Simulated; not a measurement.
# Polymorphs of TePtS₃

Computed with DFT PBE, scalar-relativistic, plane waves, PAW. Settings: cutoff 420 eV, Γ-centred meshes spaced at most about 0.3 Å⁻¹, and about 0.25 Å⁻¹ or finer for metals (2π included), Gaussian smearing. Spin is collinear in cells that carry moments; the others ran without spin or lost their moments.

Energies over the elements count from the elements' standard structures at the same level, with no fitted energy shifts.

All energies are static (0 K, no zero-point motion). Only the structures computed here compete, so a lower one can exist. No dispersion correction is applied, so the spacing and binding between layers, chains or molecules are poorly described (P4mm), and this can change margins and order among such cells. These runs have no spin–orbit coupling, which can matter for Pt and Te. The reference forms of S and Te are held partly by dispersion forces, which this level lacks. Another magnetic order may lie lower.

Invented guesses were relaxed alike, and ends that match in structure, energy and magnetic state were merged. ΔE counts from the first row. Coordination counts S atoms around Pt and Te (those within 1.25 times the shortest such distance or 1.15 times the sum of covalent radii; a plus sign parts nearer from farther groups; the shortest distance is added where it is long for a bond). The ends were matched against large subsets of the Crystallography Open Database and the Materials Project, so a missing match doesn't prove that a structure is unreported.

```tsv
#	reached from	type and space group	atoms	Å³/atom	coordination	ΔE (meV/atom)	gap on mesh (eV)	moments	in databases
1	TiPbO3 type (P4mm)	P4mm (No. 99)	5	29.4	Te 1+4, Pt 4	0	0.00	none	no match
2	random cell	P4/mmm (No. 123)	5	24.8	Te 4, Pt 2+4	102	0.00	none	no match
3	Tm3PbC type (Pm-3m)	cubic perovskite, Pm-3m (No. 221)	5	20.9	Te 12 from 3.3 Å, Pt 6	225	0.00	none	no match
4	KAgF3 type (Cmmm)	Cmmm (No. 65)	5	26.1	Te 6, Pt 2	278	0.00	none	no match
5	random cell	cubic perovskite, Pm-3m (No. 221)	5	25.1	Te 6, Pt 12 from 3.5 Å	1022	0.00	parallel, 0.9 μB	no match
```

The lowest: Space group P4mm (No. 99), tetragonal, a = 4.725 Å, c = 6.596 Å. Te has 1 S at 2.25 Å and 4 S at 2.72 Å; Pt has 4 S at 2.39 Å; S on a site of symmetry 2mm has 2 Pt at 2.39 Å and 2 Te at 2.72 Å; S on a site of symmetry 4mm has 1 Te at 2.25 Å. Its energy over the elements is +0.23 eV/atom. A positive value: parting into the elements would lower its energy. An observed structure of this formula, if there is one, may be missing.

```
Te Pt S
1.0
     4.72483    0.00000    0.00000
     0.00000    4.72483    0.00000
     0.00000    0.00000    6.59555
Te Pt S
1 1 3
Direct
  0.50000 0.50000 0.60503
  0.00000 0.00000 0.34043
  0.00000 0.50000 0.39930
  0.50000 0.00000 0.39930
  0.50000 0.50000 0.94614
```

The second: Space group P4/mmm (No. 123), tetragonal, a = 5.266 Å, c = 4.472 Å. Te is surrounded by 4 S at 2.63 Å; around Pt lie 2 S at 2.24 Å and 4 S at 2.63 Å; around S on a site of symmetry mmm lie 2 Pt at 2.63 Å and 2 Te at 2.63 Å; S on a site of symmetry 4/mmm has 2 Pt at 2.24 Å. Counting S atoms around Pt and Te, the first has Te 1+4, Pt 4 and the second has Te 4, Pt 2+4. Cells relaxed within their symmetry can be saddle points. Some types were kept out of the candidates beforehand, so the set may lack a known form.
